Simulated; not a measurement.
Computed with DFT PBE, scalar-relativistic, plane waves, PAW. Cutoff 420 eV, Γ-centred meshes of about 0.25 Å⁻¹ or finer for metals and 0.3 Å⁻¹ for insulators (2π included), Gaussian smearing. No spin polarisation.

Temperature and zero-point effects are left out.

Two forms of CaF2 were relaxed alike.

1.

```cif
data_structure
_symmetry_space_group_name_H-M 'P4_2/mnm'
_symmetry_Int_Tables_number 136
_cell_length_a 5.2378
_cell_length_b 5.2378
_cell_length_c 3.5834
_cell_angle_alpha 90.000
_cell_angle_beta 90.000
_cell_angle_gamma 90.000
_cell_volume 98.31
loop_
_atom_site_label
_atom_site_type_symbol
_atom_site_symmetry_multiplicity
_atom_site_Wyckoff_symbol
_atom_site_fract_x
_atom_site_fract_y
_atom_site_fract_z
_atom_site_occupancy
Ca1 Ca 2 a 0.00000 0.00000 0.00000 1
F1 F 4 f 0.30717 0.30717 0.00000 1
```

2.

```cif
data_structure
_symmetry_space_group_name_H-M 'P-3m1'
_symmetry_Int_Tables_number 164
_cell_length_a 3.6086
_cell_length_b 3.6086
_cell_length_c 5.0937
_cell_angle_alpha 90.000
_cell_angle_beta 90.000
_cell_angle_gamma 120.000
_cell_volume 57.44
loop_
_atom_site_label
_atom_site_type_symbol
_atom_site_symmetry_multiplicity
_atom_site_Wyckoff_symbol
_atom_site_fract_x
_atom_site_fract_y
_atom_site_fract_z
_atom_site_occupancy
Ca1 Ca 1 a 0.00000 0.00000 0.00000 1
F1 F 2 d 0.33333 0.66667 0.18804 1
```

Task: Which is lower in energy, and by how much?

Result: Cell 1 is lower, by 96 meV/atom. Cell 1 has the rutile type, space group P4_2/mnm (No. 136), 16.4 Å³/atom and a gap of 6.77 eV on its mesh; cell 2 has the cadmium iodide type, space group P-3m1 (No. 164), 19.1 Å³/atom and a gap of 6.59 eV. In cell 1, Ca has 6 F at 2.28–2.29 Å; F has 3 Ca at 2.28–2.29 Å. In cell 2, Ca is surrounded by 6 F at 2.29 Å; F is surrounded by 3 Ca at 2.29 Å and 3 F at 2.83 Å. Both come from trial cells of a structure search, whose lowest cell (fluorite type, Fm-3m, 13.9 Å³/atom) lies 36 meV/atom below the lower of the two. The part of the Crystallography Open Database at hand lists CaF2 in space group No. 225, which no cell shown has.

Weakly bound directions are ill-defined at this level, which has no dispersion term (P-3m1), and this can change margins and order among such cells. Kohn–Sham gaps at this level usually fall short of measured ones. With atoms moved at random, cell 1 came back. Cell 2 had no clear such test and can be a saddle point. Some candidate types were left out of the draw beforehand, so a known form may be missing.

Run times: 3 of the runs behind this (PBE cell relaxation; inputs of 3 to 6 atoms) needed 6 to 21 s of wall time each, on one thread of Intel Xeon at 2.7 GHz. Launch command: `dft run input.yaml --threads 1 --pin off --max-ram 2560MiB --backend cpu --events-out ev --progress --plain --runs-dir out`. The hosts were shared, and the program was a development build.
